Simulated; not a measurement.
Charge transition levels of B started on a Li site in rocksalt LiF

Supercell of 64 atoms (a = 8.015 Å, b = 8.015 Å, c = 8.015 Å, α = 90.00°, β = 90.00°, γ = 90.00°), the single k point (¼, ¼, ¼) without its symmetry partners, the program with PAW and plane waves, without spin–orbit coupling. Each charge state was relaxed with PBEsol; other functionals are single points on PBEsol atoms; where several starts ran, each row takes the lowest. The valence top and gap of the host come from its small cell on a dense mesh, with the band extrema sought between the mesh points, lined up by the mean potential. Energies hold the monopole and alignment terms (assumed dielectric constant 9.0) and put the Fermi level at the host's valence top.

PBEsol (host gap 9.05 eV):

| charge | energy less that of q = +2 (eV) | moment (μB) | nearest atoms to the placed atom or the middle of the vacant sites (Å) |
| --- | --- | --- | --- |
| +2 | 0.000 | 0 (no spin) | F 1.40, F 1.40, F 1.43, F 1.43, Li 2.53, F 2.63 |
| +1 | 5.484 | 1.0 | F 1.46, F 1.46, F 1.46, F 2.52, F 2.52, F 2.52 |
| 0 | 11.332 | 0 (no spin) | F 1.61, F 1.61, F 1.61, F 2.64, F 2.64, F 2.64 |
| −1 | 18.770 | 1.0 | F 2.05, F 2.05, F 2.05, Li 2.34, Li 2.34, Li 2.34 |

Problem. Where do the PBEsol transition levels lie? A level (q/q′) is [E(q′) − E(q)]/(q − q′).

Solution. Among the charges computed, from the valence top: (+2/+1) at 5.48 eV; (+1/0) at 5.85 eV; (0/−1) at 7.44 eV.

HSE06 (host gap 11.54 eV):

| charge | energy less that of q = +2 (eV) | moment (μB) | nearest atoms to the placed atom or the middle of the vacant sites (Å) |
| --- | --- | --- | --- |
| +2 | 0.000 | 0 (no spin) | F 1.40, F 1.40, F 1.43, F 1.43, Li 2.53, F 2.63 |
| +1 | 7.044 | 1.0 | F 1.46, F 1.46, F 1.46, F 2.52, F 2.52, F 2.52 |
| 0 | 14.668 | 0 (no spin) | F 1.61, F 1.61, F 1.61, F 2.64, F 2.64, F 2.64 |
| −1 | 23.656 | 1.0 | F 2.05, F 2.05, F 2.05, Li 2.34, Li 2.34, Li 2.34 |

Problem. Where do the HSE06 transition levels lie? A level (q/q′) is [E(q′) − E(q)]/(q − q′).

Solution. Among the charges computed, from the valence top: (+2/+1) at 7.04 eV; (+1/0) at 7.62 eV; (0/−1) at 8.99 eV.

Problem. By HSE06 the formation energies against the elements at the valence top are -6.30 eV (q = +2), 0.74 eV (q = +1), 8.37 eV (q = 0), 17.36 eV (q = −1). Which of these states is stable with the Fermi level 5.77 eV above the valence top?

Solution. E(q) + q·E_F gives 5.24 eV (q = +2), 6.51 eV (q = +1), 8.37 eV (q = 0), 11.59 eV (q = −1), so q = +2 (charges beyond the list could lie lower).

Each state relaxed from few starts and may have missed a lower structure; the structure can change with the charge, also beyond the atoms listed.

Boron acts as a deep donor here: in both functionals all three levels lie in the upper half of the gap, and +2 is the most stable of the computed charges over the widest range of Fermi level. By formal electron count this state is B³⁺ on a Li⁺ site, with four short B–F contacts of 1.40 to 1.43 Å, typical of strong bonds to fluorine. The added electrons probably enter first B 2s and then B 2p states with B–F antibonding character. This would explain why the shortest B–F distance grows with every electron, to 2.05 Å at −1, where little B–F bonding is left. The step from 2s to 2p also suggests why (0/−1) stands well apart from the two lower levels. The +1 state is stable only in a narrow window, between 7.04 and 7.62 eV in HSE06, as relaxation probably offsets much of the repulsion on pairing the 2s electrons. The negative formation energy at the valence top doesn't establish solubility, which also depends on competing boron fluorides.

Wall times: PBEsol single point (6 runs), 0.3 to 11 s each on 7 to 8 threads, plus one NVIDIA GB300 GPU for 2 of the runs; PBEsol relaxation (4 runs, 64 atoms), 25 to 99 s each on 7 threads; HSE06 single point (10 runs), 4.6 s to 12 min each on 7 to 8 threads, plus one NVIDIA GB300 GPU for 2 of the runs. They ran on 7 to 8 threads of Arm Neoverse V2 (where recorded), plus one NVIDIA GB300 GPU for 4 of the runs. Launch command of the longest: `dft run in.yaml --threads 8 --pin off --max-ram 118750MiB --runs-dir r --events-out ev --progress --plain --backend cuda --devices 0,`. Each time covers all that its run computed. Some machines were shared, and the program was a development build.
